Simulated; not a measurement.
## Computed properties of Al4As3N (ordering on zincblende)

All numbers come from an electronic-structure code. Values at 0 K without nuclear motion; no magnetic order is allowed, and the phase may be a hypothetical one.

The cell is an ordered 8-atom cell of Al4As3N on the zincblende lattice (Amm2); cell and atoms were relaxed with r2SCAN. The symmetry is Amm2 (No. 38, orthorhombic); conventional cell a = 3.790 Å, b = 7.603 Å, c = 10.647 Å, 19.18 Å³ an atom. N has 4 Al at 1.97–2.19 Å; As has 4 Al at 2.35–2.49 Å; As has 4 Al at 2.35–2.44 Å; Al has 2 N at 2.19 Å and 2 As at 2.49 Å; Al has 1 N at 1.97 Å and 3 As at 2.42–2.44 Å; Al has 4 As at 2.35 Å.

Band edges at fixed r2SCAN geometry:
```
  level  k mesh             gap (eV)  kind  edges  least direct gap (eV)        rough cost
    PBE   6×4×4  none (overlap 0.17)     –      –                      –   40 core-seconds
PBE+SOC   6×4×4  none (overlap 0.11)     –      –                      –  2.7 core-minutes
 r2SCAN   6×4×4  none (overlap 0.11)     –      –                      –   50 core-seconds
```
All runs use a smearing of 0.02 eV.
Wave cutoffs: 420 eV, 500 eV (r2SCAN).
Points off the special ones are mesh points or PBE's searched band edges, reused at the other levels.
Costs come from shared machines and give only the order; PBE's includes the band path. The runs had 4 threads of Arm Neoverse V2 (shared host).

With r2SCAN the bands overlap by 0.11 eV (counted from 1, band 31 peaks at Γ and band 32 bottoms out at Γ–Z (0.20 of the way from Γ)): no gap. With PBE+SOC the bands overlap by 0.11 eV (counted from 1, band 62 peaks at Γ and band 63 bottoms out at Γ–Z (0.20 of the way from Γ)): no gap.

No level opens a gap, but no hybrid is among them, and semilocal functionals can close a real gap.

Only the levels marked +SOC include spin-orbit coupling.

Where bands overlap the cell is a metal at that level, and these k meshes limit energies, forces and stress. Overlaps of a few tenths of an eV in semilocal functionals can be an artefact that a hybrid or GW lifts.
